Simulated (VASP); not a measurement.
# CsI in VASP: relaxing the cell with several functionals

Aim: the equilibrium cell of CsI in the rocksalt structure with PBE, PBEsol and LDA. This is a trial cell built on a prototype, not taken from a measured structure, and it needn't be the compound's ground state.

The runs shown are made with VASP 6.6.1. PAW datasets, plane waves, zero pressure. Computed, not measured; no magnetism was allowed, and the structure may never have been made.

### Step 1. The structure to begin with

The symmetry is Fm-3m (No. 225, cubic); conventional cell a = 7.836 Å, 60.15 Å³ an atom. Near Cs stand 6 I at 3.92 Å; near I stand 6 Cs at 3.92 Å.

Coordinates:

Space group Fm-3m (No. 225). a = 7.836 Å, b = 7.836 Å, c = 7.836 Å, α = 90.00°, β = 90.00°, γ = 90.00°
| atom | site | symmetry | x | y | z |
| --- | --- | --- | --- | --- | --- |
| Cs | 4a | m-3m | 0.0000 | 0.0000 | 0.0000 |
| I | 4b | m-3m | 0.5000 | 0.0000 | 0.0000 |

### Step 2. PBE: cell and atoms

Contents of INCAR:

```
ENCUT = 600.000000
SIGMA = 0.020000
EDIFF = 1.00e-07
EDIFFG = -5.00e-03
GGA = PE
PREC = Accurate
IBRION = 2
ISIF = 3
ISMEAR = -1
NBANDS = 15
NELM = 120
NSW = 40
LASPH = .TRUE.
LCHARG = .FALSE.
LWAVE = .FALSE.
LREAL = .FALSE.
```

Contents of KPOINTS:

```
KPOINTS created by Atomic Simulation Environment
0
Gamma
6 6 6
0 0 0
```

Contents of POSCAR:

```
Cs I
 1.0000000000000000
     0.0000000000000000    3.9180190000000001    3.9180190000000001
     3.9180190000000001    0.0000000000000000    3.9180190000000001
     3.9180190000000001    3.9180190000000001    0.0000000000000000
 Cs  I
   1   1
Cartesian
  0.0000000000000000  0.0000000000000000  0.0000000000000000
  3.9180190000000001  3.9180190000000001  3.9180190000000001
```

The run uses the recommended PBE PAW datasets (16 valence electrons a neutral cell).

Started as:

```console
mpirun -np 1 vasp_std
```

Standard output, without the iteration lines:

```text
POSCAR found type information on POSCAR CsI
 POSCAR found :  2 types and       2 ions
 LDA part: xc-table for (Slater+PW92), standard interpolation
 POSCAR, INCAR and KPOINTS ok, starting setup
 FFT: planning ... GRIDC
 FFT: planning ... GRID_SOFT
 FFT: planning ... GRID
 WAVECAR not read
 entering main loop
 curvature:   0.00 expect dE= 0.000E+00 dE for cont linesearch  0.000E+00
 search vector abs. value=  0.274E-03
 bond charge predicted
 trial-energy change:   -0.000210  1 .order   -0.000211   -0.000274   -0.000147
 bond charge predicted
 curvature:  -1.07 expect dE=-0.511E-06 dE for cont linesearch -0.511E-06
 search vector abs. value=  0.477E-06
 reached required accuracy - stopping structural energy minimisation
```

OSZICAR:

```text
N       E                     dE             d eps       ncg     rms          rms(c)
DAV:   1     0.974217922761E+02    0.97422E+02   -0.63485E+03   480   0.954E+02
DAV:   2     0.419712325482E+01   -0.93225E+02   -0.84385E+02   686   0.143E+02
DAV:   3    -0.549114278661E+01   -0.96883E+01   -0.96428E+01   648   0.507E+01
DAV:   4    -0.564958870013E+01   -0.15845E+00   -0.15842E+00   573   0.793E+00
DAV:   5    -0.565162078043E+01   -0.20321E-02   -0.20317E-02   702   0.913E-01    0.160E+00
DAV:   6    -0.550697390320E+01    0.14465E+00   -0.15739E-01   557   0.159E+00    0.117E+00
DAV:   7    -0.549320170578E+01    0.13772E-01   -0.13069E-01   606   0.146E+00    0.684E-01
DAV:   8    -0.550615873558E+01   -0.12957E-01   -0.14597E-02   480   0.629E-01    0.867E-02
DAV:   9    -0.550696651707E+01   -0.80778E-03   -0.14497E-03   620   0.181E-01    0.673E-02
DAV:  10    -0.550724637381E+01   -0.27986E-03   -0.33272E-04   480   0.101E-01    0.440E-02
DAV:  11    -0.550724609455E+01    0.27926E-06   -0.51554E-05   571   0.321E-02    0.484E-03
DAV:  12    -0.550725430945E+01   -0.82149E-05   -0.12084E-05   480   0.213E-02    0.718E-03
DAV:  13    -0.550725445640E+01   -0.14695E-06   -0.52933E-07   620   0.372E-03    0.188E-03
DAV:  14    -0.550725456114E+01   -0.10474E-06   -0.16263E-07   479   0.234E-03    0.782E-04
DAV:  15    -0.550725461494E+01   -0.53795E-07   -0.26444E-08   443   0.869E-04
   1 F= -.55072546E+01 E0= -.55072546E+01  d E =-.550725E+01
       N       E                     dE             d eps       ncg     rms          rms(c)
DAV:   1    -0.550924417851E+01   -0.19896E-02   -0.30238E-02   480   0.827E-01    0.186E-01
DAV:   2    -0.550786152159E+01    0.13827E-02   -0.17120E-03   480   0.200E-01    0.830E-02
DAV:   3    -0.550747195262E+01    0.38957E-03   -0.11365E-03   480   0.155E-01    0.467E-02
DAV:   4    -0.550746973575E+01    0.22169E-05   -0.13174E-05   596   0.204E-02    0.445E-02
DAV:   5    -0.550746631731E+01    0.34184E-05   -0.11631E-05   515   0.181E-02    0.101E-02
DAV:   6    -0.550746504543E+01    0.12719E-05   -0.13523E-06   585   0.574E-03    0.844E-03
DAV:   7    -0.550746268449E+01    0.23609E-05   -0.70538E-07   488   0.467E-03    0.267E-02
DAV:   8    -0.550746378025E+01   -0.10958E-05   -0.87137E-08   387   0.171E-03    0.770E-03
DAV:   9    -0.550746414328E+01   -0.36303E-06   -0.23639E-08   275   0.895E-04    0.249E-03
DAV:  10    -0.550746428010E+01   -0.13682E-06   -0.63524E-09   261   0.513E-04    0.105E-03
DAV:  11    -0.550746433981E+01   -0.59706E-07   -0.27299E-09   261   0.321E-04
   2 F= -.55074643E+01 E0= -.55074643E+01  d E =-.209725E-03
       N       E                     dE             d eps       ncg     rms          rms(c)
DAV:   1    -0.551044803779E+01   -0.29838E-02   -0.49212E-02   480   0.105E+00    0.237E-01
DAV:   2    -0.550819379717E+01    0.22542E-02   -0.27944E-03   480   0.256E-01    0.106E-01
DAV:   3    -0.550756070021E+01    0.63310E-03   -0.18487E-03   480   0.198E-01    0.595E-02
DAV:   4    -0.550755749625E+01    0.32040E-05   -0.21394E-05   610   0.260E-02    0.567E-02
DAV:   5    -0.550755248435E+01    0.50119E-05   -0.18981E-05   522   0.231E-02    0.128E-02
DAV:   6    -0.550755079603E+01    0.16883E-05   -0.21986E-06   578   0.730E-03    0.107E-02
DAV:   7    -0.550754790299E+01    0.28930E-05   -0.11316E-06   488   0.591E-03    0.336E-02
DAV:   8    -0.550754924253E+01   -0.13395E-05   -0.14723E-07   521   0.214E-03    0.958E-03
DAV:   9    -0.550754973039E+01   -0.48787E-06   -0.20368E-08   289   0.835E-04    0.275E-03
DAV:  10    -0.550754987293E+01   -0.14254E-06   -0.65825E-09   261   0.530E-04    0.125E-03
DAV:  11    -0.550754992190E+01   -0.48969E-07   -0.21040E-09   261   0.302E-04
   3 F= -.55075499E+01 E0= -.55075499E+01  d E =-.295307E-03
```

OUTCAR, selected sections:

```text
k-points           NKPTS =     16   k-points in BZ     NKDIM =     16   number of bands    NBANDS=     15

   NELECT =      16.0000    total number of electrons

   dimension x,y,z NGX =    48 NGY =   48 NGZ =   48
   dimension x,y,z NGXF=    96 NGYF=   96 NGZF=   96

  energy-cutoff  :      600.00
  volume of cell :      121.51
      direct lattice vectors                 reciprocal lattice vectors
    -0.000000000  3.931257209  3.931257209    -0.127185776  0.127185776  0.127185776
     3.931257209 -0.000000000  3.931257209     0.127185776 -0.127185776  0.127185776
     3.931257209  3.931257209  0.000000000     0.127185776  0.127185776 -0.127185776

 k-points in reciprocal lattice and weights: KPOINTS created by Atomic Simulation Env
   0.00000000  0.00000000  0.00000000       0.005
   0.16666667  0.00000000  0.00000000       0.037
   0.33333333  0.00000000  0.00000000       0.037
   0.50000000  0.00000000  0.00000000       0.019
   0.16666667  0.16666667  0.00000000       0.028
   0.33333333  0.16666667  0.00000000       0.111
   0.50000000  0.16666667  0.00000000       0.111
  -0.33333333  0.16666667  0.00000000       0.111
[... 8 more k-points ...]

 E-fermi :  -0.3325

 k-point     1 :       0.0000    0.0000    0.0000
  band No.  band energies     occupation
      1     -20.8407      2.00000
      2     -11.0106      2.00000
      3      -7.6346      2.00000
      4      -7.6346      2.00000
      5      -7.6346      2.00000
      6      -0.8391      2.00000
      7      -0.8391      2.00000
      8      -0.8391      2.00000
      9       3.0155      0.00000
     10       4.8264      0.00000
     11       4.8264      0.00000
     12       4.8264      0.00000
     13       5.3635      0.00000
     14       5.3635      0.00000
     15       7.9621      0.00000

 k-point     2 :       0.1667    0.0000    0.0000
  band No.  band energies     occupation
      1     -20.8391      2.00000
      2     -11.0193      2.00000
      3      -7.6355      2.00000
      4      -7.6355      2.00000
      5      -7.6254      2.00000
      6      -1.0633      2.00000
      7      -0.9227      2.00000
      8      -0.9227      2.00000
      9       3.5275      0.00000
     10       4.7981      0.00000
     11       5.0767      0.00000
     12       5.0767      0.00000
     13       5.7187      0.00000
     14       5.7187      0.00000
     15       8.6581      0.00000

 k-point     3 :       0.3333    0.0000    0.0000
  band No.  band energies     occupation
      1     -20.8358      2.00000
      2     -11.0365      2.00000
      3      -7.6373      2.00000
      4      -7.6373      2.00000
      5      -7.6072      2.00000
      6      -1.4265      2.00000
      7      -1.0777      2.00000
      8      -1.0777      2.00000
      9       4.5297      0.00000
     10       5.0624      0.00000
     11       5.7731      0.00000
     12       5.7731      0.00000
     13       6.6244      0.00000
     14       6.6244      0.00000
     15       8.2848      0.00000

 k-point     4 :       0.5000    0.0000    0.0000
  band No.  band energies     occupation
      1     -20.8342      2.00000
      2     -11.0451      2.00000
      3      -7.6382      2.00000
      4      -7.6382      2.00000
      5      -7.5982      2.00000
      6      -1.5809      2.00000
      7      -1.1499      2.00000
      8      -1.1499      2.00000
      9       4.9848      0.00000
     10       5.4482      0.00000
     11       6.4604      0.00000
     12       6.4604      0.00000
     13       7.3412      0.00000
     14       7.3412      0.00000
     15       7.8379      0.00000

[... the tables of k-points 5 to 16 left out ...]

  Total       -0.0025670     -0.0025670     -0.0025670     -0.0000000      0.0000000     -0.0000000
  in kB       -0.0338467     -0.0338467     -0.0338467     -0.0000000      0.0000000     -0.0000000
  external PRESSURE =      -0.0338467 kB  Pullay stress =       0.0000000 kB

 POSITION                                       TOTAL-FORCE (eV/Angst)
 -----------------------------------------------------------------------------------
      0.00000      0.00000      0.00000        -0.000000      0.000000      0.000000
      3.93126      3.93126      3.93126         0.000000      0.000000     -0.000000
 -----------------------------------------------------------------------------------
    total drift:                               -0.000000     -0.000000     -0.000000

  FREE ENERGIE OF THE ION-ELECTRON SYSTEM (eV)
  ---------------------------------------------------
  free  energy   TOTEN  =        -5.5075499219 eV

  energy  without entropy=       -5.5075499219  energy(sigma->0) =       -5.50754992
```

CONTCAR

```
Cs I
   1.00000000000000
    -0.0000000000000000    3.9312572087111612    3.9312572087111612
     3.9312572087111612   -0.0000000000000000    3.9312572087111612
     3.9312572087111612    3.9312572087111612    0.0000000000000000
  Cs              I
     1     1
Direct
     0.0000000000000000    0.0000000000000000    0.0000000000000000
     0.5000000000000000    0.5000000000000000    0.5000000000000000

  0.00000000E+00  0.00000000E+00  0.00000000E+00
  0.00000000E+00  0.00000000E+00  0.00000000E+00
```

Run time: 1.9 min. Hardware: 1 MPI rank of Intel Xeon Platinum 8488C, shared host; peak memory 0.35 GiB.

The steps:

```
step  energy change (meV/atom)  largest force (eV/Å)  pressure (GPa)  volume (Å³/atom)
   1                       0.0                0.0000            0.08            60.145
   2                      -0.1                0.0000            0.04            60.413
   3                      -0.1                0.0000            0.00            60.757
```

```
                       before   after   change
                a (Å)   7.836   7.863  +0.34 %
     volume (Å³/atom)  60.145  60.757  +1.02 %
shortest distance (Å)   3.918   3.931  +0.34 %
          space group   Fm-3m   Fm-3m     same
```

### Step 3. Relaxation with PBEsol

This run has another start. The cell comes from an earlier relaxation with PBE in another program.

Edit INCAR of step 2 so:

```diff
@@ -4,3 +4,3 @@
 EDIFFG = -5.00e-03
-GGA = PE
+GGA = PS
 PREC = Accurate
```

KPOINTS is that of step 2.

Contents of POSCAR:

```
Cs I
 1.0000000000000000
    -0.0000000000000000    3.9209930516631659    3.9209930516631659
     3.9209930516631659   -0.0000000000000000    3.9209930516631659
     3.9209930516631659    3.9209930516631659    0.0000000000000000
 Cs  I
   1   1
Cartesian
  0.0000000000000000 -0.0000000000000000  0.0000000000000000
  3.9209930516631659  3.9209930516631659  3.9209930516631659
```

Started as:

```console
mpirun -np 1 vasp_std
```

The first run moved the cell so far that it was started again from its end, on a fresh basis. The second run's POSCAR:

```
Cs I
 1.0000000000000000
     0.0000000000000000    3.8230613156757558    3.8230613156757558
     3.8230613156757558   -0.0000000000000000    3.8230613156757558
     3.8230613156757558    3.8230613156757558    0.0000000000000000
 Cs  I
   1   1
Cartesian
  3.8230613156757558  3.8230613156757558  7.6461226313515098
  3.8230613156757558  3.8230613156757558  3.8230613156757558
```

The files below are the second run's.

Standard output, without the iteration lines:

```text
POSCAR found type information on POSCAR CsI
 POSCAR found :  2 types and       2 ions
 -----------------------------------------------------------------------------
|                                                                             |
|                                                                             |
|     You enforced a specific xc type in the INCAR file but a different       |
|     I HOPE YOU KNOW WHAT YOU ARE DOING!                                     |
|                                                                             |
 -----------------------------------------------------------------------------

 LDA part: xc-table for (Slater+PW92), standard interpolation
 POSCAR, INCAR and KPOINTS ok, starting setup
 FFT: planning ... GRIDC
 FFT: planning ... GRID_SOFT
 FFT: planning ... GRID
 WAVECAR not read
 WARNING: random wavefunctions but no delay for mixing, default for NELMDL
 entering main loop
 curvature:   0.00 expect dE= 0.000E+00 dE for cont linesearch  0.000E+00
 search vector abs. value=  0.445E-07
 reached required accuracy - stopping structural energy minimisation
```

OSZICAR:

```text
N       E                     dE             d eps       ncg     rms          rms(c)
DAV:   1     0.934873297769E+02    0.93487E+02   -0.63618E+03   480   0.955E+02
DAV:   2     0.294602572597E+01   -0.90541E+02   -0.81591E+02   683   0.146E+02
DAV:   3    -0.575730018045E+01   -0.87033E+01   -0.86627E+01   634   0.498E+01
DAV:   4    -0.589102001745E+01   -0.13372E+00   -0.13370E+00   580   0.750E+00
DAV:   5    -0.589286388024E+01   -0.18439E-02   -0.18438E-02   672   0.887E-01    0.142E+00
DAV:   6    -0.576865424645E+01    0.12421E+00   -0.13278E-01   564   0.154E+00    0.979E-01
DAV:   7    -0.575664235800E+01    0.12012E-01   -0.10325E-01   613   0.135E+00    0.573E-01
DAV:   8    -0.576671474392E+01   -0.10072E-01   -0.12372E-02   501   0.575E-01    0.710E-02
DAV:   9    -0.576739052497E+01   -0.67578E-03   -0.11565E-03   627   0.164E-01    0.557E-02
DAV:  10    -0.576761262306E+01   -0.22210E-03   -0.29260E-04   494   0.820E-02    0.350E-02
DAV:  11    -0.576761967786E+01   -0.70548E-05   -0.67969E-05   550   0.387E-02    0.658E-03
DAV:  12    -0.576762449860E+01   -0.48207E-05   -0.89453E-06   536   0.167E-02    0.692E-03
DAV:  13    -0.576762460281E+01   -0.10421E-06   -0.10222E-06   599   0.430E-03    0.238E-03
DAV:  14    -0.576762473617E+01   -0.13337E-06   -0.15186E-07   514   0.212E-03    0.741E-04
DAV:  15    -0.576762478361E+01   -0.47439E-07   -0.36393E-08   408   0.940E-04
   1 F= -.57676248E+01 E0= -.57676248E+01  d E =-.576762E+01
```

From OUTCAR:

```text
k-points           NKPTS =     16   k-points in BZ     NKDIM =     16   number of bands    NBANDS=     15

   NELECT =      16.0000    total number of electrons

   dimension x,y,z NGX =    48 NGY =   48 NGZ =   48
   dimension x,y,z NGXF=    96 NGYF=   96 NGZF=   96

  energy-cutoff  :      600.00
  volume of cell :      111.75
      direct lattice vectors                 reciprocal lattice vectors
     0.000000000  3.823061316  3.823061316    -0.130785242  0.130785242  0.130785242
     3.823061316  0.000000000  3.823061316     0.130785242 -0.130785242  0.130785242
     3.823061316  3.823061316  0.000000000     0.130785242  0.130785242 -0.130785242

 k-points in reciprocal lattice and weights: KPOINTS created by Atomic Simulation Env
   0.00000000  0.00000000  0.00000000       0.005
   0.16666667  0.00000000  0.00000000       0.037
   0.33333333  0.00000000  0.00000000       0.037
   0.50000000  0.00000000  0.00000000       0.019
   0.16666667  0.16666667  0.00000000       0.028
   0.33333333  0.16666667  0.00000000       0.111
   0.50000000  0.16666667  0.00000000       0.111
  -0.33333333  0.16666667  0.00000000       0.111
[... 8 more k-points ...]

 E-fermi :  -0.0826

 k-point     1 :       0.0000    0.0000    0.0000
  band No.  band energies     occupation
      1     -20.3900      2.00000
      2     -10.8406      2.00000
      3      -7.1791      2.00000
      4      -7.1791      2.00000
      5      -7.1791      2.00000
      6      -0.5650      2.00000
      7      -0.5650      2.00000
      8      -0.5650      2.00000
      9       3.3282      0.00000
     10       5.0308      0.00000
     11       5.0308      0.00000
     12       5.0308      0.00000
     13       5.6221      0.00000
     14       5.6221      0.00000
     15       8.1905      0.00000

 k-point     2 :       0.1667    0.0000    0.0000
  band No.  band energies     occupation
      1     -20.3873      2.00000
      2     -10.8543      2.00000
      3      -7.1798      2.00000
      4      -7.1798      2.00000
      5      -7.1642      2.00000
      6      -0.8392      2.00000
      7      -0.6736      2.00000
      8      -0.6736      2.00000
      9       3.8981      0.00000
     10       5.0054      0.00000
     11       5.3059      0.00000
     12       5.3059      0.00000
     13       6.0334      0.00000
     14       6.0334      0.00000
     15       8.9680      0.00000

 k-point     3 :       0.3333    0.0000    0.0000
  band No.  band energies     occupation
      1     -20.3819      2.00000
      2     -10.8814      2.00000
      3      -7.1811      2.00000
      4      -7.1811      2.00000
      5      -7.1347      2.00000
      6      -1.2734      2.00000
      7      -0.8713      2.00000
      8      -0.8713      2.00000
      9       4.8783      0.00000
     10       5.4143      0.00000
     11       6.0765      0.00000
     12       6.0765      0.00000
     13       7.0701      0.00000
     14       7.0701      0.00000
     15       8.8859      0.00000

 k-point     4 :       0.5000    0.0000    0.0000
  band No.  band energies     occupation
      1     -20.3792      2.00000
      2     -10.8948      2.00000
      3      -7.1817      2.00000
      4      -7.1817      2.00000
      5      -7.1200      2.00000
      6      -1.4560      2.00000
      7      -0.9623      2.00000
      8      -0.9623      2.00000
      9       5.2987      0.00000
     10       5.8456      0.00000
     11       6.8825      0.00000
     12       6.8825      0.00000
     13       7.7252      0.00000
     14       7.7252      0.00000
     15       8.4891      0.00000

[... the tables of k-points 5 to 16 left out ...]

  Total        0.0007833      0.0007833      0.0007833      0.0000000      0.0000000     -0.0000000
  in kB        0.0112304      0.0112304      0.0112304      0.0000000      0.0000000     -0.0000000
  external PRESSURE =       0.0112304 kB  Pullay stress =       0.0000000 kB

 POSITION                                       TOTAL-FORCE (eV/Angst)
 -----------------------------------------------------------------------------------
      0.00000      0.00000      0.00000        -0.000000      0.000000      0.000000
      3.82306      3.82306      3.82306         0.000000     -0.000000     -0.000000
 -----------------------------------------------------------------------------------
    total drift:                               -0.000000     -0.000000     -0.000000

  FREE ENERGIE OF THE ION-ELECTRON SYSTEM (eV)
  ---------------------------------------------------
  free  energy   TOTEN  =        -5.7676247836 eV

  energy  without entropy=       -5.7676247836  energy(sigma->0) =       -5.76762478
```

CONTCAR

```
Cs I
   1.00000000000000
     0.0000000000000000    3.8230613156757558    3.8230613156757558
     3.8230613156757558    0.0000000000000000    3.8230613156757558
     3.8230613156757558    3.8230613156757558    0.0000000000000000
  Cs              I
     1     1
Direct
     0.0000000000000000    0.0000000000000000    0.0000000000000000
     0.5000000000000000    0.5000000000000000    0.5000000000000000

  0.00000000E+00  0.00000000E+00  0.00000000E+00
  0.00000000E+00  0.00000000E+00  0.00000000E+00
```

Run time: 51 s. Hardware: 1 MPI rank of Intel Xeon Platinum 8488C, shared host; peak memory 0.31 GiB.

```
                       before   after   change
                a (Å)   7.842   7.646  -2.50 %
     volume (Å³/atom)  60.282  55.877  -7.31 %
shortest distance (Å)   3.921   3.823  -2.50 %
          space group   Fm-3m   Fm-3m     same
```

(Part 1 of 2 ends here.)
